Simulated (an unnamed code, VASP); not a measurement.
**BAs: VASP beside the unnamed code**

```
B As
1.0
     3.37526    0.00000    0.00000
    -1.68763    2.92306    0.00000
     0.00000    0.00000   17.50000
B As
2 2
Direct
  0.33333 0.66667 0.25714
  0.22222 0.77778 0.44286
  0.66667 0.33333 0.25714
  0.55556 0.44444 0.44286
```

Alike in both runs: task single point; functional PBE; dispersion D3(BJ); k mesh 9 × 9 × 1; occupations gaussian, width 0.05 eV; no spin polarisation.

```csv
,VASP,unnamed code
version,VASP 6.6.1,unnamed code
potentials or method,"VASP PAW PBE potentials, release 64 (B, As)","scalar-relativistic, plane waves, PAW"
plane-wave cutoff (eV),520,420
valence electrons in the cell,16,36
```

The unnamed code gave:

* gap on the k mesh at the Fermi level (eV): 0.40
* least direct gap on the mesh (eV): 0.40
* rms of the force components (eV/Å): 0.245

Problem. What did VASP give for the same quantities?

Solution. gap on the k mesh at the Fermi level (eV): 0.39; least direct gap on the mesh (eV): 0.39; rms of the force components (eV/Å): 0.245.

The functional is the same, so the differences come from potentials, cutoffs and numerics. The two sets of potentials don't hold the same shells in valence.
